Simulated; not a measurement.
# Structure optimisation: cobalt, simple cubic

These are results of DFT, revPBE, plane waves (420 eV) with PAW, scalar-relativistic, not measurements. (PAW data from PBE, frozen cores regenerated.)

k-point mesh 12×12×12, Fermi-Dirac smearing 0.05 eV, starting moments 1.70, -1.70 μB. Cell and atoms relax.

Starting structure:

```yaml
crystal:
  lattice:
    - [0.0, 2.286848805, 2.286848805]
    - [2.286848805, 0.0, 2.286848805]
    - [2.286848805, 2.286848805, 0.0]
  atoms:
    - { symbol: Co, position: [0.0, 0.0, 0.0], spin: 1.7 }
    - { symbol: Co, position: [0.5, 0.5, 0.5], spin: -1.7 }
hamiltonian:
  xc: revpbe
  pseudopotentials:
    kind: paw
    paw:
      Co: "pseudopotentials/Co.paw"
basis:
  ecutwfc: 420
  fft_grid_basis: typed
kpoints:
  mp_grid: { grid: [12, 12, 12], shift: [0, 0, 0] }
magnetization:
  spin_polarized: true
scf:
  occupations: { method: fermi_dirac, width: 0.05 }
relax:
  max_steps: 60
  f_tol: 0.01
  cell: {}
```

Task: The pressure at the start is 2.3 GPa. By how much does the volume change?

Result: From 11.96 to 12.12 Å³ per atom, 1.3 %. The final cell has a = 2.297 Å.

Task: How much energy does the relaxation gain?

Result: 1.1 meV per atom.

Path of the relaxation (the plane waves are chosen anew near the end, which can shift the energy a little):

| step | E − E(final) (meV/atom) | V (Å³/atom) | P (GPa) | max force (eV/Å) |
| --- | --- | --- | --- | --- |
| 0 | 1.14 | 11.959 | 2.34 | 0.000 |
| 1 | 0.34 | 12.040 | 1.12 | 0.000 |
| 2 | 0.13 | 12.115 | 0.03 | 0.000 |
| 3 | 0.00 | 12.115 | 0.03 | 0.000 |

Task: Which magnetic state does it end in?

Result: non-magnetic.

Time and hardware: the revPBE relaxation behind this (2 atoms in its input) took 6.7 s of wall time on 2 threads of Arm Neoverse V2. The host was shared with other jobs. The program was a development build.
